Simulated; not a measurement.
All numbers below come from an electronic-structure code, DFT PBE, scalar-relativistic, plane waves, PAW. All cells share a 420 eV cutoff and Γ-centred k meshes spaced at most about 0.3 Å⁻¹ (about 0.25 or finer for metals, 2π included). No spin polarisation in the final relaxations.

Each of these unrelaxed guesses is relaxed in cell and atoms within its symmetry. A guess keeps its type if space group and coordination stay and the shape of the cell changes little (axis ratios within about 15 %, angles within 6°); the volume may change.

1. Zr3TiC4

Space group Cmmm (No. 65). a = 6.902 Å, b = 9.761 Å, c = 3.451 Å, α = 90.00°, β = 90.00°, γ = 90.00°
| atom | site | symmetry | x | y | z |
| --- | --- | --- | --- | --- | --- |
| Zr | 2a | mmm | 0.0000 | 0.0000 | 0.0000 |
| Zr | 4f | ..2/m | 0.2500 | 0.2500 | 0.5000 |
| Ti | 2b | mmm | 0.5000 | 0.0000 | 0.0000 |
| C | 4i | m2m | 0.5000 | 0.2500 | 0.0000 |
| C | 4h | 2mm | 0.2500 | 0.0000 | 0.5000 |

2. PdPtSe2

Space group P4/mmm (No. 123). a = 3.828 Å, b = 3.828 Å, c = 5.404 Å, α = 90.00°, β = 90.00°, γ = 90.00°
| atom | site | symmetry | x | y | z |
| --- | --- | --- | --- | --- | --- |
| Pd | 1a | 4/mmm | 0.0000 | 0.0000 | 0.0000 |
| Pt | 1d | 4/mmm | 0.5000 | 0.5000 | 0.5000 |
| Se | 1b | 4/mmm | 0.0000 | 0.0000 | 0.5000 |
| Se | 1c | 4/mmm | 0.5000 | 0.5000 | 0.0000 |

3. Lu3N2

Space group P-6m2 (No. 187). a = 4.263 Å, b = 4.263 Å, c = 5.287 Å, α = 90.00°, β = 90.00°, γ = 120.00°
| atom | site | symmetry | x | y | z |
| --- | --- | --- | --- | --- | --- |
| Lu | 2i | 3m. | 0.6667 | 0.3333 | 0.2423 |
| Lu | 1b | -6m2 | 0.0000 | 0.0000 | 0.5000 |
| N | 1a | -6m2 | 0.0000 | 0.0000 | 0.0000 |
| N | 1d | -6m2 | 0.3333 | 0.6667 | 0.5000 |

4. Ca3Si2N

Space group P4mm (No. 99). a = 4.432 Å, b = 4.432 Å, c = 6.287 Å, α = 90.00°, β = 90.00°, γ = 90.00°
```tsv
atom	site	symmetry	x	y	z
Ca	1a	4mm	0.0000	0.0000	0.8776
Ca	2c	2mm.	0.0000	0.5000	0.3416
Si	1b	4mm	0.5000	0.5000	0.0743
Si	1a	4mm	0.0000	0.0000	0.5312
N	1b	4mm	0.5000	0.5000	0.6588
```

Problem. Which keep their type?

Solution. Guesses 1 and 2 keep their type.

```json
{"guess": "1", "kept": "yes", "start group": "Cmmm", "end group": "Cmmm", "V start (Å³/atom)": "14.5", "V end": "12.4", "b/a and c/a, end over start": "1.00, 1.00", "nearest neighbours start": "C 6, Ti 6, Zr 6", "nearest neighbours end": "C 6, Ti 6, Zr 6"}
{"guess": "2", "kept": "yes", "start group": "P4/mmm", "end group": "P4/mmm", "V start (Å³/atom)": "19.8", "V end": "18.5", "b/a and c/a, end over start": "1.00, 1.00", "nearest neighbours start": "Pd 6, Pt 6, Se 6", "nearest neighbours end": "Pd 6, Pt 6, Se 6"}
{"guess": "3", "kept": "no", "start group": "P-6m2", "end group": "P-6m2", "V start (Å³/atom)": "16.6", "V end": "19.3", "b/a and c/a, end over start": "1.00, 1.99", "nearest neighbours start": "Lu 11, N 8/9", "nearest neighbours end": "Lu 3, N 3/6"}
{"guess": "4", "kept": "no", "start group": "P4mm", "end group": "P4mm", "V start (Å³/atom)": "20.6", "V end": "29.3", "b/a and c/a, end over start": "1.00, 0.74", "nearest neighbours start": "Ca 1/4, N 5, Si 1/5", "nearest neighbours end": "Ca 2/4, N 1, Si 1/6"}
```

Neighbours count within 15 % of an atom's shortest distance; end groups are read at 0.02 Å (0.05 Å in metals).

Spin–orbit coupling, which can matter for Pt, is left out. In Lu3N2 P-6m2 an odd number of electrons in the primitive cell allows no gap without spin; a larger cell or a magnetic state could open one. A magnetic state wasn't ruled out in cells without spin, among them Lu3N2 P-6m2. Cells relaxed within their symmetry can be saddle points.

In counts of neighbours, a slash parts the counts of unlike sites.

Timing: 4 of the runs behind this (PBE cell relaxation; inputs of 4 to 8 atoms) took 2.7 to 5.9 min of wall time each, on one thread of various Arm Neoverse and Intel Xeon processors. Launch command: `dft run input.yaml --threads 1 --pin off --max-ram 2560MiB --backend cpu --events-out ev --progress --plain --runs-dir out`. The hosts were shared, and the program was a development build.
